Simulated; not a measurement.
## Two states of CuF2

```yaml
crystal:
  lattice:
    - [4.68726, 0.00000, 0.00000]
    - [0.00000, 4.68726, 0.00000]
    - [0.00000, 0.00000, 3.08118]
  atoms:
    - { symbol: Cu, position: [0.00000, 0.00000, 0.00000] }
    - { symbol: Cu, position: [0.50000, 0.50000, 0.50000] }
    - { symbol: F, position: [0.30400, 0.30400, 0.00000] }
    - { symbol: F, position: [0.69600, 0.69600, 0.00000] }
    - { symbol: F, position: [0.80400, 0.19600, 0.50000] }
    - { symbol: F, position: [0.19600, 0.80400, 0.50000] }
```

The numbers come from plane-wave PAW DFT: PBE, with U_eff = 5.17 eV on Cu d (all-electron-ortho-atomic projectors), 420 eV, 5×5×8 Γ-centred k points, gaussian occupations (width 0.042 eV). Nothing was relaxed.

State A: Cu1 up, Cu2 up (collinear spin). State B: Cu1 down, Cu2 up (collinear spin).

Q: Which state is lower, and how do they differ?

A: State B is lower by 3.7 meV an atom at zero smearing.

```csv
state,free energy (meV/atom),largest moment in a small sphere (μB),net moment (μB/cell),gap on mesh (eV),pressure (GPa),largest force (eV/Å)
A,3.7,0.82,2.00,1.22,6.5,1.14
B,0.0,0.80,0.00,1.71,6.4,1.17
```

Origin: a known structure type with other elements, at an estimated volume, so it need not be a known compound. Caveats: an odd or shifted mesh can miss the band edges, so this level's true gap may be smaller.

Timing: of two timed runs behind this (inputs of 6 atoms), the shorter needed 50 s of wall time and the longer 64 s, on one thread (processor not recorded). The program was a development build.
